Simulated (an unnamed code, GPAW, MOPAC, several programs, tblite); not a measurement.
SrTe (honeycomb monolayer) from semi-empirical methods to plane-wave DFT

SrTe (honeycomb monolayer), relaxed with r2SCAN in the unnamed code, was computed with several methods. In-plane lattice: a = 5.434 Å, b = 5.434 Å, γ = 120.0°; thickness between the outer nuclei 0.00 Å. Around Sr lie 3 Te at 3.14 Å; around Te lie 3 Sr at 3.14 Å. Note: simulated data, non-magnetic, for a generated structure that need not be the stable one.

```
Sr Te
1.0
     5.43354    0.00000    0.00000
    -2.71677    4.70558    0.00000
     0.00000    0.00000   24.60000
Sr Te
1 1
Direct
  0.33333 0.66667 0.33335
  0.66667 0.33333 0.33332
```
Two periodic directions, a and b.

Gaps and times are for a single point on this cell. Times are rough, from shared hosts (Arm Neoverse V1), and each method has its own mesh and cell size. A dagger marks a closed or tiny gap in a crystal that DFT finds insulating: a failure of the method or a wrong SCF state. PM6 (MOPAC): levels, charges or heat of formation failed a check of plausibility, so no values are given. PM6 (MOPAC), PM7 (MOPAC), GFN1-xTB (tblite), GFN2-xTB (tblite) treat a cluster of cells at its zone centre, which samples few k points: where these miss a band edge, the gap comes out too large for that reason alone. Gaps from k meshes are read at a limited set of points (mesh, symmetry points, PBE's band edges), so each method's own least gap may be somewhat smaller. xTB and the PM methods were fitted mostly to molecules, and can miss a solid's gap by electronvolts. Minimal bases can be far off for gaps. d marks a direct gap, i an indirect one (no mark: not told apart).

```tsv
method	kind	gap (eV)	atoms computed	processor time
PM6 (MOPAC)	semi-empirical	–	8	–
PM7 (MOPAC)	semi-empirical	7.25	8	–
GFN1-xTB (tblite)	tight binding	1.57	8	–
GFN2-xTB (tblite)	tight binding	0.04†	8	–
light PBE (260 eV and a coarse mesh)	light plane-wave	2.62 i	2	4 s
PBE/single zeta (GPAW)	small basis	2.70 i	2	–
PBE	semilocal	2.63 i	2	13 s
r2SCAN	semilocal	3.22 i	2	40 s
```

Against r2SCAN (3.22 eV) and with closed or daggered gaps left aside, the nearest gap at the points sampled is that of PBE/single zeta (GPAW) (-0.52 eV) and the farthest that of PM7 (MOPAC) (+4.03 eV). r2SCAN is only a yardstick of convenience: semilocal gaps usually lie below measured ones, which GLLB-SC and hybrids aim to mend.

Runs without a result: GLLB-SC (GPAW) (single point, out of time).

No spin-orbit coupling is included; it can move band edges with weight on the heavy atoms by tenths of an eV.
